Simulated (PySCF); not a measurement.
CO, in a box:

```
CELL_PARAMETERS angstrom
10.00000 0.00000 0.00000
0.00000 10.00000 0.00000
0.00000 0.00000 10.00000
ATOMIC_POSITIONS crystal
C 0.54929 0.48659 0.52812
O 0.45331 0.51761 0.47868
```

Base run:

| Property | Result |
| --- | --- |
| Program | PySCF 2.14.0 |
| Functional | SOGGA11 |
| Potentials or basis | cc-pvdz (all-electron) |
| k mesh | 1 × 1 × 1 |
| Occupations | fixed |
| Spin | no spin polarisation |

Its results: gap between the frontier levels 7.10 eV.

Question: After a change of settings the same cell gave: gap between the frontier levels 9.82 eV. Which change was it?
A. functional from SOGGA11 to PBE
B. functional from SOGGA11 to N12
C. functional from SOGGA11 to M06; dispersion from none to D4
D. functional from SOGGA11 to X3LYP; dispersion from none to D3(BJ)

Answer: D.

Caveats: this is a molecule in a periodic box at the Γ point, so its band gap is the HOMO-LUMO gap; the basis of atomic orbitals isn't converged, which shifts pressures, moduli and gaps.

Time and hardware: 5 timed runs behind this (inputs of 2 atoms) needed 2.7 to 4.6 s of wall time each (median 3 s), on 2 threads of Intel Xeon at 2.7 GHz. The hosts were shared with other jobs.
